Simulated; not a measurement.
## Electric field gradients in FeBiO3 at a changed volume

The cell is a structure deposited in the COD, relaxed with PBE at fixed cell and then changed (volume scaled by 1.06, ions relaxed).

```
CELL_PARAMETERS angstrom
2.83933 1.63929 2.34262
-2.83933 1.63929 2.34262
0.00000 -3.27857 2.34262
ATOMIC_POSITIONS crystal
Fe 0.50000 0.50000 0.50000
Bi 0.00000 0.00000 0.00000
O 0.00000 0.50000 0.50000
O 0.50000 0.00000 0.50000
O 0.50000 0.50000 0.00000
```

Sites (sets of like atoms) are named by element and the number of their first atom in this list.

Method: Kohn–Sham DFT, PBE, plane waves and PAW, scalar-relativistic, collinear spin, 420 eV cutoff, Γ-centred 12×12×12 k-points, Fermi–Dirac smearing 0.05 eV. Start moments as typed (μB): 5 on each Fe, none on the rest. The program fits them to the shells of the files, so those used differ somewhat.

Conventions: |V_zz| ≥ |V_yy| ≥ |V_xx|, η = (V_xx − V_yy)/V_zz, C_Q = eQV_zz/h. Directions are in the Cartesian axes of the cell vectors above, for the atom listed; none is given where the gradient is under 0.02 or η is above 0.95.

| site | first atom | first shell | V_zz (10²¹ V/m²) | η | direction of V_zz (x, y, z) |
| --- | --- | --- | --- | --- | --- |
| Fe | 1 | 6 O at 2.01 Å | -0.019 | 0.00 | – |
| Bi | 2 | 12 O at 2.84–2.86 Å | 1.10 | 0.00 | 0.00 0.00 1.00 |
| O | 3 | 2 Fe at 2.01 Å, angle 180°; also 4 Bi at 2.84–2.86 Å | 3.69 | 0.08 | 0.69 0.40 0.60 |

An axis of threefold or higher order runs through Fe and Bi, so V_zz lies along it and η is zero. At O V_zz points along the line of its two bonds (within 2°).

The run finds no gap above 0.1 eV (a metal, or nearly one), so the gradients can move by 10 % or more with the k-mesh. Spin–orbit coupling is left out, which by the program's warning shifts gradients at and beside heavy atoms such as Bi by some per cent, and by up to a factor of two. Semilocal functionals can leave a metal where correlation in the d or f shell opens a gap in the real compound, and that would change the values at and beside Fe. At this changed cell the PBE pressure is -15 GPa. Measured BiFeO3 orders antiferromagnetically, but in this run all moments are parallel, as the start or the cell imposes: fields and spin densities carried over to other atoms belong to this order alone, and gaps, moments and gradients can differ too.

The relaxation (1 step) took 49 s of wall time (47 s of CPU time) and 1 GiB at its peak, on 1 thread of Intel Xeon 6975P-C (Granite Rapids) (x86_64; 16 cores open to the job, memory cap 3.0 GiB, no GPU), a shared host with a load of 0.5 a core.
